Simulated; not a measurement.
Start of a relaxation of Nb2In3Br2:

```yaml
crystal:
  lattice:
    - [-2.96086, 2.96086, 5.36487]
    - [2.96086, -2.96086, 5.36487]
    - [2.96086, 2.96086, -5.36487]
  atoms:
    - { symbol: Nb, position: [0.99538, 0.99538, 0.00000] }
    - { symbol: Nb, position: [0.56356, 0.56356, 0.00000] }
    - { symbol: In, position: [0.69186, 0.19186, 0.50000] }
    - { symbol: In, position: [0.19186, 0.69186, 0.50000] }
    - { symbol: In, position: [0.35208, 0.35208, 0.00000] }
    - { symbol: Br, position: [0.99756, 0.49756, 0.50000] }
    - { symbol: Br, position: [0.49756, 0.99756, 0.50000] }
```

All numbers below come from DFT PBE, scalar-relativistic, plane waves, PAW. Cutoff 420 eV, Gaussian smearing, Γ-centred meshes. Cell and atoms relax first on a coarse mesh, the cell is then made exact in the group found at 0.06 to 0.08 Å, and last on a converged mesh; the steps can't lower the symmetry of their start. A test start found moments, so the last steps have collinear spin.

A guess keeps its type if space group and coordination stay and the shape of the cell changes little (axis ratios within about 15 %, angles within 6°); the volume may change.

Task: Does it keep its structure type, or change into something else?

Result: It doesn't keep its type. The symmetry stays I4mm (No. 107). The volume per atom shrinks by 1.6 %, from 26.9 to 26.4 Å³. The shortest distance goes from 2.08 Å (In–Br) to 2.73 Å (Nb–In). The ratio c/a of the conventional cell changes by a factor of 1.50. Counting neighbours within 15 % of an atom's shortest distance, the start has Br 1, In 1, Nb 1/4 and the end Br 3, In 2/6, Nb 5. In detail, at the end Nb on its first site is surrounded by 5 In at 2.73–2.81 Å; around In on a site of symmetry 2mm lie 2 Nb at 2.73 Å, 1 Br at 3.16 Å, 2 In at 3.19 Å and 2 Nb at 3.35 Å; Br has 2 Nb at 2.77 Å, 3 In at 3.16–3.23 Å, 2 Nb at 3.41 Å, 4 Br at 3.64 Å and 1 In at 3.84 Å; 2 more sites not described.

```xyz
7
Lattice="-2.5707 2.5707 7.0018 2.5707 -2.5707 7.0018 2.5707 2.5707 -7.0018" Properties=species:S:1:pos:R:3 pbc="T T T"
Nb    0.0000    0.0000    1.7277
Nb    0.0000    0.0000    7.5120
In    0.0000    2.5707    2.6521
In    2.5707    0.0000    2.6521
In    0.0000    0.0000    4.5367
Br    0.0000    2.5707    6.4930
Br    2.5707    0.0000    6.4930
```

Formation energies are uncorrected and refer to the elements' standard structures at the same level. The references include crystalline Br.

Task: At what energy does it end?

Result: +0.17 eV/atom. It can't be a ground state, since the elements alone are lower.

The last run used collinear spin, an 8×8×8 mesh for its 7-atom cell and Gaussian smearing of 0.10 eV. The reference form of Br is held partly by dispersion forces, which this level lacks. The magnetic state reached may not be the lowest. A structure relaxed within its symmetry needn't be a true minimum. Another cell of the same search, in R-3m, lies 149 meV/atom lower, so this cell isn't the stable form at this level.

In counts of neighbours, a slash parts the counts of unlike sites.

Wall times with 7 atoms in the input, where recorded: PBE single point, 99 s; PBE cell relaxation (3 runs), 3.1 to 12 min each. They ran on one thread of Arm Neoverse V1. Launch command: `dft run input.yaml --threads 1 --pin off --max-ram 2560MiB --backend cpu --events-out ev --progress --plain --runs-dir out`. This isn't a like-for-like benchmark. The hosts were shared with other jobs. The program was a development build.
